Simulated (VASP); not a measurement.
Write the native input for VASP 6.6.1 that does the following.

- Task: single point
- Functional: r2SCAN
- Potentials or basis: VASP PAW PBE potentials, release 64 (Pt, S)
- Cutoff: 520 eV
- k mesh: 6 × 6 × 6
- Occupations: gaussian, width 0.05 eV
- Spin: collinear spin, ferromagnetic start
- Starting moments: [0.5, 0.0] μB
- Fixed moment: 3 μB
- Further INCAR settings: ALGO = Normal; EDIFF = 1e-06; NBANDS = 19

The structure of PtS lies in POSCAR:

```
PtS
1.0
    0.0000000000      2.8954083300      2.8954083300
    2.8954083300      0.0000000000      2.8954083300
    2.8954083300      2.8954083300      0.0000000000
Pt S
1 1
Direct
    0.0000000000      0.0000000000      0.0000000000
    0.2500000000      0.2500000000      0.2500000000
```

The cell comes from a database or a generator and needn't be the stable form of this composition.

One way to write it, as run:

INCAR

```
PREC = Accurate
ENCUT = 520
EDIFF = 1E-6
ISMEAR = 0
SIGMA = 0.05
LREAL = F
LASPH = T
NELM = 80
ALGO = Normal
ISIF = 2
LWAVE = F
LCHARG = F
ISPIN = 2
MAGMOM = 0.5 0
LORBIT = 11
NUPDOWN = 3
LMAXMIX = 4
METAGGA = R2SCAN
LMIXTAU = T
NBANDS = 19
```

KPOINTS

```
Automatic mesh
0
Gamma
  6 6 6
```

Potentials or basis: VASP PAW PBE potentials, release 64 (Pt, S).

Launch:

```bash
$ cat potpaw_PBE.64/Pt/POTCAR potpaw_PBE.64/S/POTCAR > POTCAR
$ mpirun -np 1 vasp_std > vasp.out
```

It gave:

```json
{
  "Pressure": "-3.9 GPa",
  "Net moment": "3.00 μB per cell",
  "Site moments": "Pt +1.64; S +0.74 μB",
  "Valence electrons inside the program's atomic spheres": "Pt 8.84; S 3.57"
}
```

Caveat: the moment is held away from its start; the PAW data sets were made with another functional, which shifts forces and pressure a little; the total moment is fixed, so each spin has its own Fermi level.

Run time: 70 s on 1 thread of Intel(R) Xeon(R) Platinum 8559C (Emerald Rapids), with other jobs on the host, peak memory 0.2 GiB.
